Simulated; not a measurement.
# Ti started on an Al site in zincblende AlP, 64 atoms, charge +1

All numbers come from an electronic-structure code (PAW, plane waves, no spin–orbit coupling) at the single k point (¼, ¼, ¼) without its symmetry partners. The atoms were relaxed with PBEsol in a fixed cell; other functionals are single points on those atoms unless said otherwise. The valence top and gap of the host come from its small cell on a dense mesh, with the band extrema sought between the mesh points, lined up by the mean potential, PBEsol gap 1.45 eV, HSE06 gap 2.28 eV, r²SCAN gap 1.92 eV. The charge correction uses an assumed dielectric constant of 9.8.

Cell: a = 10.940 Å, b = 10.940 Å, c = 10.940 Å, α = 90.00°, β = 90.00°, γ = 90.00°.

Nearest atoms after relaxation, from the placed atom (for vacancies from the middle of the vacant sites): P at 2.38 Å, P at 2.38 Å, P at 2.38 Å, P at 2.38 Å.

Chemical potentials μ are those of reference phases of the elements at zero temperature by the same functional (the usual solids, diamond for C, grey Sn, and the molecules H2, N2, O2, F2, Cl2, Br2 and S8).

| functional | E(defect) − E(host) − Σ nμ + q·E_VBM (eV) | monopole (eV) | alignment (eV) | formation energy at E_F = VBM (eV) | moment (μB) | wall time, shared host |
| --- | --- | --- | --- | --- | --- | --- |
| PBEsol | -0.16 | 0.19 | 0.05 | 0.08 | 0 (no spin) | 16 s on NVIDIA H100 (relaxation) |

**Question.** Estimate the formation energy and moment that HSE06 gives on these atoms.

**Answer.** -0.36 eV at E_F = VBM (-0.61 eV before the monopole term 0.19 eV and the alignment 0.06 eV), moment 0 (no spin). r²SCAN gives -0.15 eV.

**Question.** How does the monopole term follow by hand for this cubic cell?

**Answer.** q²·α·e²/(4πε₀)/(2εL) with the Madelung constant α = 2.837 and e²/4πε₀ = 14.40 eV·Å: 1 × 2.837 × 14.40 / (2 × 9.8 × 10.940) = 0.19 eV.

HSE06 one-electron levels near the gap (the ten most localised at most), from the host's valence top, not corrected for the charge's images:

```csv
level (eV),spin,filling,atoms sharing it,element of the atom with most weight
-0.20,both,2.00,46.9,spread
-0.20,both,2.00,46.9,spread
2.07,both,0.00,2.5,Ti
2.07,both,0.00,2.5,Ti
2.31,both,0.00,5.2,Ti
2.43,both,0.00,5.7,Ti
2.43,both,0.00,5.7,Ti
```

r²SCAN one-electron levels near the gap (the ten most localised at most), from the host's valence top, not corrected for the charge's images:

```
level (eV)  spin  filling  atoms sharing it  element of the atom with most weight
     -0.18  both     2.00              46.8                                spread
     -0.18  both     2.00              46.8                                spread
      1.43  both     0.00               2.2                                    Ti
      1.43  both     0.00               2.2                                    Ti
      1.86  both     0.00               4.5                                    Ti
      1.99  both     0.00               5.1                                    Ti
      1.99  both     0.00               5.1                                    Ti
```

All elements are taken at their own reference at once; growth conditions shift these energies, within the limits that competing phases set.

The runs had no spin; a d shell or close levels can favour a state with a moment.

One k point and a cell of this size can leave errors of several tenths of an eV in such numbers.
